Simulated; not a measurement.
GdInAg$_{2}$: relaxation

Run with:

```bash
dft run input.yaml --threads 2 --pin off --max-ram 4096MiB --backend cpu --events-out ev --progress --plain --runs-dir out
```

The input file (plane waves):

```yaml
crystal:
  lattice:
    - [4.87917, 0.0, 0.0]
    - [2.421543, -4.217062, 0.0]
    - [0.0, 0.0, 20.22971644]
  atoms:
    - { symbol: Ag, position: [0.336546, 0.30964, 0.42017396] }
    - { symbol: Ag, position: [0.950761, 0.990188, 0.5217762] }
    - { symbol: Gd, position: [0.201094, 0.354659, 0.57982604], spin: 7.0 }
    - { symbol: In, position: [0.615287, 0.610991, 0.48633898] }
kpoints:
  mp_grid: { grid: [4, 4, 1], shift: [0.0, 0.0, 0.0] }
magnetization:
  spin_polarized: true
scf:
  occupations: { method: cold, width: 0.0236 }
  lower_state_search: "off"
hamiltonian:
  pseudopotentials: { kind: paw }
  xc: r2scan
  hubbard:
    sites: [{ species: Gd, l: f, u: 2.8, j: 0.68 }]
    projectors: all-electron-ortho-atomic
efield:
  axis: 3
  dipole_correction: true
basis:
  ecutwfc: 500
  fft_grid_basis: typed
relax:
  max_steps: 60
output:
  forces: true
  stress: true
  eigenvalues: true
  bader: true
  populations: true
  elf: true
  write_potential: true
  volumetric_format: npy
  dos:
    e_range: [-12, 8]
    de: 0.05
    projected: { site_lists: { Ag: [Ag], Gd: [Gd], In: [In] } }
    method: { smearing: { sigma: 0.1, scheme: gaussian } }
  write_potential_components: true
  write_density: true
checkpoint:
  read: saved_state
```

Origin of the cell: a slab in vacuum, so it need not be a known compound.

The saved state is a converged single point of the same cell, with its larger moments on Gd3 up.

Steps:

| step | ΔF (meV/atom) | max force component (eV/Å) | SCF iterations | step was |
| --- | --- | --- | --- | --- |
| 1 | 0.0 | 0.954 | 11 | accepted |
| 2 | -108.1 | 0.557 | 10 | accepted |
| 3 | -145.5 | 0.327 | 9 | accepted |
| 4 | -152.7 | 0.321 | 9 | accepted |
| 5 | -157.7 | 0.094 | 10 | accepted |
| 6 | -160.1 | 0.065 | 12 | accepted |
| 7 | -160.6 | 0.042 | 9 | accepted |
| 8 | -160.6 | 0.003 | 7 | accepted |
| 9 | -160.6 | 0.003 | 2 | accepted |

Step 1, with forces in eV/Å:

```xyz
4
Lattice="4.879 0.000 0.000 2.422 -4.217 0.000 0.000 0.000 20.230" Properties=species:S:1:pos:R:3:forces:R:3 pbc="T T T" step=1
Ag    2.392   -1.306    8.500   -0.317    0.107    0.838
Ag    7.037   -4.176   10.555   -0.608    0.441   -0.384
Gd    1.840   -1.496   11.730    0.954    0.406   -0.421
In    4.482   -2.577    9.838   -0.029   -0.953   -0.034
```

Step 2, with forces in eV/Å:

```xyz
4
Lattice="4.879 0.000 0.000 2.422 -4.217 0.000 0.000 0.000 20.230" Properties=species:S:1:pos:R:3:forces:R:3 pbc="T T T" step=2
Ag    2.326   -1.326    8.643   -0.271    0.127    0.556
Ag    6.971   -4.146   10.481   -0.363    0.032   -0.292
Gd    1.982   -1.393   11.638    0.324    0.256   -0.376
In    4.471   -2.688    9.862    0.309   -0.415    0.111
```

Step 3, with forces in eV/Å:

```xyz
4
Lattice="4.879 0.000 0.000 2.422 -4.217 0.000 0.000 0.000 20.230" Properties=species:S:1:pos:R:3:forces:R:3 pbc="T T T" step=3
Ag    2.154   -1.333    8.744   -0.046    0.002    0.327
Ag    6.972   -4.145   10.367   -0.001    0.004   -0.187
Gd    2.089   -1.337   11.636    0.043    0.013   -0.198
In    4.535   -2.738    9.878    0.001   -0.020    0.058
```

Step 4, with forces in eV/Å:

```xyz
4
Lattice="4.879 0.000 0.000 2.422 -4.217 0.000 0.000 0.000 20.230" Properties=species:S:1:pos:R:3:forces:R:3 pbc="T T T" step=4
Ag    2.077   -1.341    8.868    0.048    0.007   -0.280
Ag    7.004   -4.145   10.225   -0.103    0.013   -0.111
Gd    2.124   -1.331   11.625    0.009   -0.004    0.321
In    4.546   -2.737    9.906    0.046   -0.017    0.070
```

Step 5, with forces in eV/Å:

```xyz
4
Lattice="4.879 0.000 0.000 2.422 -4.217 0.000 0.000 0.000 20.230" Properties=species:S:1:pos:R:3:forces:R:3 pbc="T T T" step=5
Ag    2.099   -1.343    8.859    0.019    0.012   -0.068
Ag    6.983   -4.139   10.151    0.007   -0.027   -0.056
Gd    2.118   -1.331   11.659   -0.005   -0.003    0.030
In    4.550   -2.741    9.955   -0.021    0.019    0.094
```

Step 6, with forces in eV/Å:

```xyz
4
Lattice="4.879 0.000 0.000 2.422 -4.217 0.000 0.000 0.000 20.230" Properties=species:S:1:pos:R:3:forces:R:3 pbc="T T T" step=6
Ag    2.127   -1.332    8.847   -0.023   -0.001    0.065
Ag    6.970   -4.146   10.037    0.055    0.006   -0.042
Gd    2.111   -1.335   11.668   -0.019   -0.002   -0.005
In    4.542   -2.741   10.073   -0.013   -0.002   -0.018
```

Step 7, with forces in eV/Å:

```xyz
4
Lattice="4.879 0.000 0.000 2.422 -4.217 0.000 0.000 0.000 20.230" Properties=species:S:1:pos:R:3:forces:R:3 pbc="T T T" step=7
Ag    2.121   -1.332    8.872   -0.011   -0.001    0.009
Ag    6.978   -4.145    9.982    0.017    0.001    0.015
Gd    2.108   -1.336   11.683   -0.002   -0.001   -0.042
In    4.544   -2.741   10.087   -0.004    0.001    0.018
```

Step 9, with forces in eV/Å:

```xyz
4
Lattice="4.879 0.000 0.000 2.422 -4.217 0.000 0.000 0.000 20.230" Properties=species:S:1:pos:R:3:forces:R:3 pbc="T T T" step=9
Ag    2.115   -1.333    8.869    0.000    0.001   -0.003
Ag    6.981   -4.145    9.989    0.002    0.000    0.001
Gd    2.109   -1.336   11.676    0.000    0.001    0.003
In    4.545   -2.740   10.089   -0.001   -0.001   -0.001
```

| Property | Result |
| --- | --- |
| Free energy lowered by | 160.6 meV/atom |
| Final pressure | -0.75 GPa |
| Relaxation steps listed | 9 |
| Gap on the mesh | none (metal) |
| Site moments at the end (small spheres, which read low) | Gd3 +7.2 μB |
| Total moment | 8.00 μB |

Caveats: no spin-orbit coupling, though heavy elements are present; stress and pressure are means over slab and vacuum; the SCF threshold is looser than advised for a stress; the exchange-correlation potential is rough where the density is thin; the k mesh is coarse if the cell is a metal; the magnetic state was chosen at the start cell and may not be the lowest after relaxing.

Time: 10 min on 2 threads of Arm Neoverse V1, with other jobs on the host, peak memory 1.8 GiB, from a saved density.
